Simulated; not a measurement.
**Equation of state of arsenic, fcc**

Computed with DFT, revPBE, plane waves (420 eV) with PAW, scalar-relativistic. The PAW files were generated under PBE, with cores re-solved for the functional.

The cell is scaled uniformly from the relaxed one, with fractional coordinates and shape fixed. Energies are extrapolated to zero smearing, pressures are those at the given smearing. Magnetic state: spin not included.

```
V (Å³/atom)  E − E₀ (meV/atom)  P (GPa)
     17.275               79.5    12.56
     18.060               31.6     7.39
     18.845                6.6     3.21
     19.630                0.1    -0.12
     20.415                7.9    -2.75
     21.201               27.0    -4.87
     21.986               55.4    -6.60
```

(1) Fit a third-order Birch-Murnaghan equation.

Results:

(1) V₀ = 19.57 Å³/atom, B₀ = 74 GPa, B₀′ = 4.8.

Run times: 7 timed runs behind this (revPBE equation of state) took 0.8 to 1.2 s of wall time each (median 1.2 s), on 2 threads (processor not recorded). The program was a development build.
